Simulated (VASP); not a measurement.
# Zn2SnN2 (P6/mmm) in VASP: relaxation of cell and atoms with PBE

Aim: the relaxation of cell and atoms of Zn2SnN2 with PBE.

Program: VASP 6.6.1. These are calculated values, not measurements. Logs are shortened: lines on timing, memory, paths and dates and some standing lists are left out, and cuts for length are marked.

## 1. The crystal as given

The structure is hexagonal, space group P6/mmm (No. 191). Conventional cell: a = 4.553 Å, b = 4.553 Å, c = 8.483 Å, α = 90.00°, β = 90.00°, γ = 120.00°. Zn (site symmetry 3m) has 4 N at 2.35 to 2.66 Å and 3 Zn at 2.63 Å as nearest neighbours. Sn (site symmetry 6/mmm) is surrounded by 2 N at 1.51 Å. Sn (site symmetry 6/mmm) has 8 N at 2.63 to 2.73 Å as nearest neighbours. Around N (site symmetry 6mm) lie 1 Sn at 1.51 Å. N (site symmetry -6m2) is surrounded by 2 Zn at 2.35 Å and 3 N at 2.63 Å and 3 Sn at 2.63 Å.

The cell was built by a generator and needn't be a form met in nature.

## 2. Relaxation of cell and atoms, PBE

The input, INCAR:

```
  ALGO = Fast
  EDIFF = 1E-4
  EDIFFG = -0.08
  ENCUT = 520
  GGA = PE
  IBRION = 2
  ISIF = 3
  ISMEAR = 0
  LASPH = T
  LCHARG = F
  LREAL = Auto
  LWAVE = F
  NELM = 60
  NSW = 24
  PREC = Normal
  SIGMA = 0.15
```

The input, KPOINTS:

```
k-points
0
Gamma
  4 4 2
```

The input, POSCAR:

```
Zn2SnN2
1.0
    4.5531770500      0.0000000000      0.0000000000
   -2.2765885200      3.9431669900      0.0000000000
    0.0000000000      0.0000000000      8.4832087900
Zn Sn N
4 2 4
Direct
    0.3333333300      0.6666666700      0.7229039900
    0.6666666700      0.3333333300      0.7229039900
    0.6666666700      0.3333333300      0.2770960100
    0.3333333300      0.6666666700      0.2770960100
    0.0000000000      0.0000000000      0.5000000000
    0.0000000000      0.0000000000      0.0000000000
    0.0000000000      0.0000000000      0.6780963300
    0.0000000000      0.0000000000      0.3219036700
    0.3333333300      0.6666666700      0.0000000000
    0.6666666700      0.3333333300      0.0000000000
```

Potentials or basis: VASP PAW PBE potentials, release 64 (Zn, Sn_d, N).

Started as:

```sh
$ cat potpaw_PBE.64/Zn/POTCAR potpaw_PBE.64/Sn_d/POTCAR potpaw_PBE.64/N/POTCAR > POTCAR
$ mpirun -np 1 vasp_std > vasp.out
```

OUTCAR:

```text
EDIFF = 1E-4
   EDIFFG = -0.08
   ENCUT = 520
   GGA = PE
   IBRION = 2
   ISIF = 3
   ISMEAR = 0
   LASPH = T
   LREAL = Auto
   NELM = 60
   NSW = 24
   PREC = Normal

 ion  position               nearest neighbor table
   1  0.333  0.667  0.723-   9 2.35   2 2.63   2 2.63   2 2.63   5 3.24   5 3.24   5 3.24
   2  0.667  0.333  0.723-  10 2.35   1 2.63   1 2.63   1 2.63   5 3.24   5 3.24   5 3.24
   3  0.667  0.333  0.277-  10 2.35   4 2.63   4 2.63   4 2.63   5 3.24   5 3.24   5 3.24
   4  0.333  0.667  0.277-   9 2.35   3 2.63   3 2.63   3 2.63   5 3.24   5 3.24   5 3.24
   5  0.000  0.000  0.500-   7 1.51   8 1.51   3 3.24   4 3.24   1 3.24   2 3.24   1 3.24   4 3.24
                             2 3.24   3 3.24   2 3.24   3 3.24   1 3.24   4 3.24
   6  0.000  0.000  0.000-   9 2.63  10 2.63   9 2.63  10 2.63  10 2.63   9 2.63   7 2.73   8 2.73

   7  0.000  0.000  0.678-   5 1.51   6 2.73
   8  0.000  0.000  0.322-   5 1.51   6 2.73
   9  0.333  0.667  0.000-   1 2.35   4 2.35   6 2.63   6 2.63   6 2.63
  10  0.667  0.333  0.000-   2 2.35   3 2.35   6 2.63   6 2.63   6 2.63

  LATTYP: Found a hexagonal cell.
 ALAT       =     4.5531770500
 C/A-ratio  =     1.8631405493

  Lattice vectors:

 A1 = (   4.5531770500,   0.0000000000,   0.0000000000)
 A2 = (  -2.2765885200,   3.9431669900,   0.0000000000)
 A3 = (   0.0000000000,   0.0000000000,   8.4832087900)

Analysis of symmetry for initial positions (statically):
=====================================================================
 Subroutine PRICEL returns:
 Original cell was already a primitive cell.

 Routine SETGRP: Setting up the symmetry group for a
 hexagonal supercell.

 Subroutine GETGRP returns: Found 24 space group operations
 (whereof 24 operations were pure point group operations)
 out of a pool of 24 trial point group operations.

The static configuration has the point symmetry D_6h.

Analysis of symmetry for dynamics (positions and initial velocities):
=====================================================================
 Subroutine PRICEL returns:
 Original cell was already a primitive cell.

 Routine SETGRP: Setting up the symmetry group for a
 hexagonal supercell.

 Subroutine GETGRP returns: Found 24 space group operations
 (whereof 24 operations were pure point group operations)
 out of a pool of 24 trial point group operations.

The dynamic configuration has the point symmetry D_6h.

 Subroutine INISYM returns: Found 24 space group operations
 (whereof 24 operations are pure point group operations),
 and found     1 'primitive' translations

----------------------------------------------------------------------------------------

                                     Primitive cell

  volume of cell :     152.3070

  direct lattice vectors                    reciprocal lattice vectors
     4.553177050  0.000000000  0.000000000     0.219626865  0.126801629  0.000000000
    -2.276588520  3.943166990  0.000000000     0.000000000  0.253603259  0.000000000
     0.000000000  0.000000000  8.483208790     0.000000000  0.000000000  0.117879923

  length of vectors
     4.553177050  4.553177045  8.483208790     0.253603259  0.253603259  0.117879923

  position of ions in fractional coordinates (direct lattice)
     0.333333330  0.666666670  0.722903990
     0.666666670  0.333333330  0.722903990
     0.666666670  0.333333330  0.277096010
     0.333333330  0.666666670  0.277096010
     0.000000000  0.000000000  0.500000000
     0.000000000  0.000000000  0.000000000
     0.000000000  0.000000000  0.678096330
     0.000000000  0.000000000  0.321903670
     0.333333330  0.666666670  0.000000000
     0.666666670  0.333333330  0.000000000

  ion indices of the primitive-cell ions
   primitive index   ion index
                 1           1
                 2           2
                 3           3
                 4           4
                 5           5
                 6           6
                 7           7
                 8           8
                 9           9
                10          10

----------------------------------------------------------------------------------------

 KPOINTS: k-points

Automatic generation of k-mesh.
 Grid dimensions read from file:
 generate k-points for:    4    4    2

 Generating k-lattice:

  Cartesian coordinates                     Fractional coordinates (reciprocal lattice)
     0.054906716  0.031700407  0.000000000     0.250000000 -0.000000000  0.000000000
     0.000000000  0.063400815  0.000000000     0.000000000  0.250000000  0.000000000
     0.000000000  0.000000000  0.058939962     0.000000000  0.000000000  0.500000000

  Length of vectors
     0.063400815  0.063400815  0.058939962

  Shift w.r.t. Gamma in fractional coordinates (k-lattice)
     0.000000000  0.000000000  0.000000000

 Subroutine IBZKPT returns following result:
 ===========================================

 Found      8 irreducible k-points:

 Following reciprocal coordinates:
            Coordinates               Weight
  0.000000  0.000000  0.000000      1.000000
  0.250000  0.000000  0.000000      6.000000
  0.500000  0.000000  0.000000      3.000000
  0.250000  0.250000  0.000000      6.000000
  0.000000  0.000000  0.500000      1.000000
  0.250000  0.000000  0.500000      6.000000
  0.500000  0.000000  0.500000      3.000000
  0.250000  0.250000  0.500000      6.000000
   k-points           NKPTS =      8   k-points in BZ     NKDIM =      8   number of bands    NBANDS=     57
   number of dos      NEDOS =    301   number of ions     NIONS =     10
   total plane-waves  NPLWV =  37632
   dimension x,y,z NGX =    28 NGY =   28 NGZ =   48
   dimension x,y,z NGXF=    56 NGYF=   56 NGZF=   96
   ions per type =               4   2   4
   NGX,Y,Z   is equivalent  to a cutoff of  10.22, 10.22,  9.41 a.u.
   NGXF,Y,Z  is equivalent  to a cutoff of  20.45, 20.45, 18.81 a.u.
 SYSTEM =  unknown system
   PREC   = normal    normal or accurate (medium, high low for compatibility)
   ISTART =      0    job   : 0-new  1-cont  2-samecut
   ICHARG =      2    charge: 1-file 2-atom 10-const
   ISPIN  =      1    spin polarized calculation?
   LNONCOLLINEAR =      F non collinear calculations
   LSORBIT =      F    spin-orbit coupling
   LASPH  =      T    aspherical Exc in radial PAW
   ENCUT  =  520.0 eV  38.22 Ry    6.18 a.u.   8.47  8.47 15.77*2*pi/ulx,y,z
   NELM   =     60;   NELMIN=  2; NELMDL= -5     # of ELM steps
   EDIFF  = 0.1E-03   stopping-criterion for ELM
   LREAL  =      T    real-space projection
   EDIFFG = -.8E-01   stopping-criterion for IOM
   NSW    =     24    number of steps for IOM
   IBRION =      2    ionic relax: 0-MD 1-quasi-New 2-CG
   NFREE  =      1    steps in history (QN), initial steepest desc. (CG)
   ISIF   =      3    stress and relaxation
   ISYM   =      2    0-nonsym 1-usesym 2-fastsym
   POTIM  = 0.5000    time-step for ionic-motion
   TEBEG  =    0.0;   TEEND  =   0.0 temperature during run
   PSTRESS=    0.0 pullay stress
   NELECT =      96.0000    total number of electrons
   NUPDOWN=      -1.0000    fix difference up-down
   EMIN   =  10.00;   EMAX   =-10.00  energy-range for DOS
   EFERMI =   0.00;   METHOD = LEGACY
   ISMEAR =     0;   SIGMA  =   0.15  broadening in eV -4-tet -1-fermi 0-gaus
   EFERMI_NEDOS =   21; number of points for ismear=-14 and -15
   IALGO  =     68    algorithm
   IMIX   =      4    mixing-type and parameters
     AMIX     =   0.40;   BMIX     =  1.00
     AMIX_MAG =   1.60;   BMIX_MAG =  1.00
  volume/ion in A,a.u.               =      15.23       102.78
  Fermi-wavevector in a.u.,A,eV,Ry     =   1.403649  2.652513 26.806626  1.970231
  Thomas-Fermi vector in A             =   2.526290
   LORBIT       =      0    0 simple, 1 ext, 2 COOP (PROOUT), +10 PAW based schemes
   GGA     = PE    functional components
   LHFCALC =     F    Hartree Fock is set to
   AEXX    =    0.0000 exact exchange contribution
   IVDW    =     0    specifies the selected vdW correction
   LEPSILON=     F    determine dielectric tensor
   LRPA    =     F    only Hartree local field effects (RPA)
 conjugate gradient relaxation of ions
 non-spin polarized calculation
 RMM-DIIS sequential band-by-band and
 Gauss-broadening in eV      SIGMA  =   0.15
  energy-cutoff  :      520.00
  volume of cell :      152.31
 maximum number of plane-waves:      4148
   NGX = 17   NGY = 17   NGZ = 31

--------------------------------------- Ionic step        1  -------------------------------------------

 number of electron      96.0000228 magnetization

 Free energy of the ion-electron system (eV)
  ---------------------------------------------------
  ext. energy  EPLUGINS =         0.00000000
  ---------------------------------------------------
  free energy    TOTEN  =       -24.84183322 eV

  energy without entropy =      -24.77357288  energy(sigma->0) =      -24.80770305

------------------------ aborting loop because EDIFF is reached ----------------------------------------

  FORCE on cell =-STRESS in cart. coord.  units (eV):
  Direction    XX          YY          ZZ          XY          YZ          ZX
  --------------------------------------------------------------------------------------
  -------------------------------------------------------------------------------------
  Total       -0.0113332     -0.0113332     69.1303382     -0.0000000      0.0000000     -0.0000000
  in kB       -0.1192179     -0.1192179    727.2092601     -0.0000000      0.0000000     -0.0000000
  external PRESSURE =     242.3236081 kB  Pullay stress =       0.0000000 kB
[... 29 lines left out ...]
  energy  without entropy=      -24.7735728827  energy(sigma->0) =      -24.80770305

--------------------------------------- Ionic step        2  -------------------------------------------

 number of electron      96.0000279 magnetization

------------------------ aborting loop EDIFF was not reached (unconverged)  ----------------------------

  FORCE on cell =-STRESS in cart. coord.  units (eV):
  Direction    XX          YY          ZZ          XY          YZ          ZX
  --------------------------------------------------------------------------------------
  -------------------------------------------------------------------------------------
  Total      -16.6572237    -16.6572237     -1.5887893     -0.0000000     -0.0000000      0.0000000
  in kB     -131.4155628   -131.4155626    -12.5345998     -0.0000002     -0.0000000      0.0000000
  external PRESSURE =     -91.7885751 kB  Pullay stress =       0.0000000 kB

 VOLUME and BASIS-vectors are now :
 -----------------------------------------------------------------------------
  energy-cutoff  :      520.00
  volume of cell :      203.08
      direct lattice vectors                 reciprocal lattice vectors
     4.552928109 -0.000000000 -0.000000000     0.219638873  0.126808562  0.000000000
    -2.276464049  3.942951401 -0.000000000     0.000000000  0.253617125 -0.000000000
    -0.000000000  0.000000000 11.312385216     0.000000000  0.000000000  0.088398687
[... 1037 lines left out ...]
     56       8.9760      0.00000
     57       9.1969      0.00000

[... ionic steps 4 to 19 ...]

--------------------------------------- Ionic step       20  -------------------------------------------

 number of electron      96.0000013 magnetization

------------------------ aborting loop because EDIFF is reached ----------------------------------------

  FORCE on cell =-STRESS in cart. coord.  units (eV):
  Direction    XX          YY          ZZ          XY          YZ          ZX
  --------------------------------------------------------------------------------------
  -------------------------------------------------------------------------------------
  Total        1.3483982      1.3483982     -0.7847436      0.0000000     -0.0000000      0.0000000
  in kB       14.8118520     14.8118519     -8.6202328      0.0000000     -0.0000000      0.0000000
  external PRESSURE =       7.0011570 kB  Pullay stress =       0.0000000 kB
[... 73 lines left out ...]
  energy  without entropy=      -36.5694277095  energy(sigma->0) =      -36.58511401

--------------------------------------- Ionic step       22  -------------------------------------------

 number of electron      95.9999981 magnetization

 Free energy of the ion-electron system (eV)
  ---------------------------------------------------
  ext. energy  EPLUGINS =         0.00000000
  ---------------------------------------------------
  free energy    TOTEN  =       -36.61898061 eV

  energy without entropy =      -36.58958486  energy(sigma->0) =      -36.60428274

 E-fermi :   4.9538     XC(G=0): -11.0191

 val. band max:        4.9147701576   @ k =   0.0000   0.0000   0.5000
 cond. band min:       5.2664026749   @ k =   0.2500   0.2500   0.0000
 fundamental gap:      0.3516325174
 Fermi energy:         4.9538494095

 k-point     1 :       0.0000    0.0000    0.0000
  band No.  band energies     occupation
      1     -16.6097      2.00000
      2     -16.6097      2.00000
      3     -16.5422      2.00000
      4     -16.5422      2.00000
      5     -16.5393      2.00000
      6     -16.2684      2.00000
[... 506 lines left out ...]
  FREE ENERGIE OF THE ION-ELECTRON SYSTEM (eV)
  ---------------------------------------------------
  free  energy   TOTEN  =       -36.6189806131 eV

  energy  without entropy=      -36.5895848645  energy(sigma->0) =      -36.60428274

 reached required accuracy - stopping structural energy minimisation
```

It took 19 min on 1 thread of Intel Xeon Platinum 8259CL at 2.50GHz (Skylake/Cascade Lake), shared host; peak memory 0.23 GiB.

Results:

```yaml
Free_energy: -36.6190 eV
Relaxed_volume: 14.64 Å³/atom
Relaxed_cell: a = 4.222 Å, b = 4.222 Å, c = 9.484 Å, α = 90.00°, β = 90.00°, γ = 120.00°
Space_group_after_relaxing_to_0.05_Å: P6/mmm (No. 191)
Energy_gained_by_relaxing: 1177.7 meV/atom
Ionic_steps: 22
Pressure_after_relaxing: 0.7 GPa
Largest_force_after_relaxing: 0.076 eV/Å
Band_gap_on_the_k_mesh: none (metal or under the smearing width)
```

Forces on the atoms (eV/Å):
```
Zn   0.000  0.000 -0.044
Zn   0.000  0.000 -0.044
Zn   0.000  0.000  0.044
Zn   0.000  0.000  0.044
Sn   0.000  0.000  0.000
Sn   0.000  0.000  0.000
N    0.000  0.000 -0.076
N    0.000  0.000  0.076
N    0.000  0.000  0.000
N    0.000  0.000  0.000
```

The path:
```tsv
step	energy change (eV)	largest force (eV/Å)	pressure (GPa)	volume (Å³)
1	0.0000	27.8871	24.23	152.31
2	-3.3053	5.8046	-9.18	203.08
3	-5.4036	3.0096	-12.29	195.96
4	-6.2771	2.0374	-13.67	191.39
5	-8.8444	1.0047	-13.50	171.85
6	-9.2942	0.9700	-10.38	162.08
7	-9.2993	1.1685	-9.75	160.74
8	-10.3204	1.3391	-2.99	143.17
9	-10.4651	1.2188	2.11	135.29
10	-10.4633	1.2093	3.49	134.50
11	-10.7148	0.6525	3.28	133.99
12	-10.8362	0.6796	5.35	133.43
13	-11.1432	0.7945	0.61	140.49
14	-11.2183	0.8480	-4.23	148.46
15	-11.4067	0.7475	-4.04	149.48
16	-11.6019	0.5493	-4.00	150.95
17	-11.5198	0.2553	-1.67	153.62
18	-11.6610	0.3419	-3.41	151.84
19	-11.7548	0.1760	1.65	144.65
20	-11.7590	0.1920	0.70	145.85
21	-11.7590	0.1893	1.42	145.69
22	-11.7771	0.0755	0.69	146.43
```

Final structure:
```
Zn Sn N
1.0
     4.22229    0.00000    0.00000
    -2.11115    3.65661    0.00000
     0.00000    0.00000    9.48440
Zn Sn N
4 2 4
Cartesian
  0.0000 2.4377 7.3893
  2.1111 1.2189 7.3893
  2.1111 1.2189 2.0951
  0.0000 2.4377 2.0951
  0.0000 0.0000 4.7422
  0.0000 0.0000 0.0000
  0.0000 0.0000 7.2298
  0.0000 0.0000 2.2547
  0.0000 2.4377 0.0000
  2.1111 1.2189 0.0000
```

Levels at points of the mesh, in eV from the Fermi level:
| k point | band 44 | band 45 | band 46 | band 47 | band 48 | band 49 | band 50 | band 51 | band 52 | band 53 |
| --- | --- | --- | --- | --- | --- | --- | --- | --- | --- | --- |
| (0.00, 0.00, 0.00) | -1.92 | -1.92 | -1.37 | -1.09 | -1.09 | -0.44 | 1.53 | 2.89 | 2.89 | 3.08 |
| (0.50, 0.00, 0.00) | -2.13 | -1.32 | -0.75 | -0.53 | -0.41 | 0.72 | 0.89 | 1.88 | 2.37 | 2.98 |
| (0.00, 0.00, 0.50) | -2.01 | -2.01 | -1.37 | -1.02 | -1.02 | -0.48 | -0.04 | 2.79 | 2.79 | 3.07 |
| (0.50, 0.00, 0.50) | -2.43 | -1.72 | -0.49 | -0.41 | -0.39 | 0.70 | 0.89 | 1.88 | 2.28 | 2.43 |

Caveat: the k mesh is coarse (spacing up to 0.40 Å⁻¹), so the values aren't converged; the relaxation stopped at a loose force limit of 0.08 eV/Å, so its end isn't a converged minimum.
